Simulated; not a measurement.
# Time and memory for MgH2Se2O6

```yaml
crystal:
  lattice:
    - [5.57, 0.0, 0.0]
    - [0.0, 5.231, 0.0]
    - [-5.4208588813, 0.0, 9.0897765609]
  atoms:
    - { symbol: Mg, position: [0.0, 0.0, 0.0] }
    - { symbol: Mg, position: [0.0, 0.5, 0.5] }
    - { symbol: H, position: [0.697473652, 0.4675471034, 0.9660126747] }
    - { symbol: H, position: [0.302526348, 0.9675471034, 0.5339873253] }
    - { symbol: H, position: [0.302526348, 0.5324528966, 0.0339873253] }
    - { symbol: H, position: [0.697473652, 0.0324528966, 0.4660126747] }
    - { symbol: Se, position: [0.3190369367, 0.1769394444, 0.833754559] }
    - { symbol: Se, position: [0.6809630633, 0.6769394444, 0.666245441] }
    - { symbol: Se, position: [0.6809630633, 0.8230605556, 0.166245441] }
    - { symbol: Se, position: [0.3190369367, 0.3230605556, 0.333754559] }
    - { symbol: O, position: [0.1510849144, 0.4191258138, 0.7176856167] }
    - { symbol: O, position: [0.8489150856, 0.9191258138, 0.7823143833] }
    - { symbol: O, position: [0.8489150856, 0.5808741862, 0.2823143833] }
    - { symbol: O, position: [0.1510849144, 0.0808741862, 0.2176856167] }
    - { symbol: O, position: [0.2708129207, 0.242743979, 0.9780238716] }
    - { symbol: O, position: [0.7291870793, 0.742743979, 0.5219761284] }
    - { symbol: O, position: [0.7291870793, 0.757256021, 0.0219761284] }
    - { symbol: O, position: [0.2708129207, 0.257256021, 0.4780238716] }
    - { symbol: O, position: [0.682913402, 0.2917500735, 0.9210742798] }
    - { symbol: O, position: [0.317086598, 0.7917500735, 0.5789257202] }
    - { symbol: O, position: [0.317086598, 0.7082499265, 0.0789257202] }
    - { symbol: O, position: [0.682913402, 0.2082499265, 0.4210742798] }
kpoints:
  mp_grid: { grid: [4, 4, 3] }
scf:
  occupations: { method: fermi_dirac, width: 0.02 }
hamiltonian:
  xc: r2scan
  pseudopotentials: { kind: paw }
output:
  forces: true
  stress: true
  populations: true
  efg:
    quadrupole_moments_barn: { Mg: 0.1994, H: 0.00285783, O: -0.02558 }
    contact_densities: true
```

```sh
dft run input.yaml --threads 1 --pin off --max-ram 3072MiB --backend cpu --events-out ev --progress --plain --runs-dir out
```

It runs on 1 thread of Arm Neoverse V1 (aarch64; 8 cores open to the job, memory cap 3.0 GiB, no GPU), a shared host with a load of 0.8 a core.

(1) Estimate the wall time and the peak memory.

## Answers

(1) About 2.2 min of wall time (2.2 min of CPU time) and 1.3 GiB. The run holds 160 valence electrons in 102 bands, about 6741 plane waves a k-point and 21 irreducible k-points, and took 9 SCF iterations. Times on a shared host vary by tens of per cent.
